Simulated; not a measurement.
All numbers below come from DFT PBE, scalar-relativistic, plane waves, PAW. Settings: cutoff 420 eV, Γ-centred meshes spaced at most about 0.3 Å⁻¹ (2π included), Gaussian smearing. No spin polarisation.

All energies are static (0 K, no zero-point motion).

**Question.** Order these relaxed structures of YPO4 by energy, lowest first, with the energy over the lowest of them.
A.

```
CELL_PARAMETERS angstrom
-2.45778 2.45778 3.02138
2.45778 -2.45778 3.02138
2.45778 2.45778 -3.02138
ATOMIC_POSITIONS crystal
Y 0.50000 0.50000 0.00000
P 0.00000 0.00000 0.00000
O 0.02928 0.02928 0.36105
O 0.97072 0.33177 0.00000
O 0.66823 0.66823 0.63895
O 0.33177 0.97072 0.00000
```

B.

```
CELL_PARAMETERS angstrom
-2.69163 3.78856 3.62966
2.69163 -3.78856 3.62966
2.69163 3.78856 -3.62966
ATOMIC_POSITIONS crystal
Y 0.50000 0.50000 0.00000
Y 0.00000 0.50000 0.50000
P 0.16650 0.91650 0.25000
P 0.83350 0.08350 0.75000
O 0.71466 0.20855 0.99389
O 0.77586 0.19769 0.57816
O 0.88047 0.80231 0.07816
O 0.71466 0.72077 0.50611
O 0.28534 0.27923 0.49389
O 0.22414 0.80231 0.42184
O 0.11953 0.19769 0.92184
O 0.28534 0.79145 0.00611
```

**Answer.** A (0 meV/atom), B (22 meV/atom). Forms: A I-42m; B Imma. Counting O atoms around P and Y (those within 1.25 times the shortest such distance or 1.15 times the sum of covalent radii): A has Y 8, P 4; B has Y 6, P 4. Both come from invented guesses. The lowest form computed isn't among them: it has the zircon type, space group I4_1/amd (No. 141), 12.3 Å³/atom, is reached from a cell as deposited in COD and lies 80 meV/atom below the best shown.

Cells relaxed within their symmetry can be saddle points. Some types were kept out of the candidates beforehand, so the set may lack a known form.
